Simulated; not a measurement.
All numbers below come from DFT PBE, scalar-relativistic, plane waves, PAW. Settings: cutoff 420 eV, Γ-centred meshes spaced at most about 0.3 Å⁻¹, and about 0.25 Å⁻¹ or finer for metals (2π included), Gaussian smearing. No spin polarisation.

All energies are static (0 K, no zero-point motion).

Question: Order these relaxed structures of HfBrF3 by energy, lowest first, with the energy over the lowest of them.
1.

```xyz
5
Lattice="4.2209 0.0000 0.0000 0.0000 4.2209 0.0000 0.0000 0.0000 4.2209" Properties=species:S:1:pos:R:3 pbc="T T T"
Hf    0.0000    0.0000    0.0000
Br    2.1105    2.1105    2.1105
F     0.0000    0.0000    2.1105
F     0.0000    2.1105    0.0000
F     2.1105    0.0000    0.0000
```

2.

```xyz
5
Lattice="3.6784 0.0000 0.0000 -1.8392 3.1856 0.0000 0.0000 0.0000 6.4153" Properties=species:S:1:pos:R:3 pbc="T T T"
Hf    0.0000    0.0000    3.2076
Br    0.0000    2.1237    0.0000
F     1.8392    1.0619    4.3041
F     1.8392    1.0619    2.1112
F     0.0000    2.1237    3.2076
```

Answer: 1 (0 meV/atom), 2 (458 meV/atom). Forms: cell 1 cubic perovskite type, Pm-3m; cell 2 P-6m2. Counting Br or F atoms around Hf (for each partner element, those within 1.25 times its shortest distance or 1.15 times the sum of covalent radii, where it is the nearest in units of that sum or under 1.3; a plus sign parts groups by distance over the sum of covalent radii): cell 1 has Hf 6+8; cell 2 has Hf 9. Both come from invented guesses. The lowest form computed isn't among them: it has space group R3m (No. 160), 14.7 Å³/atom and lies 178 meV/atom below the best shown.

Weakly bound directions are ill-defined at this level, which has no dispersion term (P-6m2), and this can change margins and order among such cells. These runs have no spin–orbit coupling, which can matter for Hf. Cells relaxed within their symmetry can be saddle points. Some structure types and database cells were kept out of the candidates from the start, so a known form may be missing.
